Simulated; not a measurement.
## Structures of ZnAs2: which is lowest?

Plane-wave DFT with scalar-relativistic PAW potentials, cutoff 420 eV, Γ-centred meshes chosen by cell and gap, Gaussian smearing with energies taken to zero width. Every cell was relaxed (cell and atoms) in a run of its own, within the symmetry of its start. Functional: PBE.

Relaxed structures (starts from databases or built by putting these elements on another compound's sites):
A. C2/c, 6 atoms in the computed cell, a = 7.375 Å, b = 7.391 Å, c = 5.535 Å, β = 131.2°; sites (symmetry × multiplicity) Zn 2 × 4, As 1 × 8; start: built
B. R-3m, 3 atoms in the computed cell, a = 3.652 Å, c = 15.470 Å; sites (symmetry × multiplicity) Zn -3m × 3, As 3m × 6; start: built
C. Fd-3m, 6 atoms in the computed cell, a = 7.883 Å; sites (symmetry × multiplicity) Zn -43m × 8, As .-3m × 16; start: built

Problem. Rank them by energy. Could pressure change the order?

Solution.
| structure | group | E − E(lowest) (meV/atom) | V (Å³/atom) | gap on mesh (eV) |
| --- | --- | --- | --- | --- |
| A | C2/c | 0.0 | 18.92 | 0.00 |
| B | R-3m | 87 | 19.85 | 0.00 |
| C | Fd-3m | 347 | 20.41 | 0.00 |

A is lowest, 87 meV/atom under B. The lowest is also the densest of these, so pressure wouldn't bring one of the others in at first order. Other structures may lie lower than all of these, and vibrations aren't counted.

Timing: 3 timed runs behind this (PBE cell relaxation; inputs of 3 to 6 atoms) needed 21 s to 2.3 min of wall time each, on one thread of Arm Neoverse V1 or Intel Xeon 6975P-C (Granite Rapids). Launch command: `dft run input.yaml --threads 1 --pin off --max-ram 2560MiB --backend cpu --events-out ev --progress --plain --runs-dir out`. The hosts were shared, and the program was a development build.
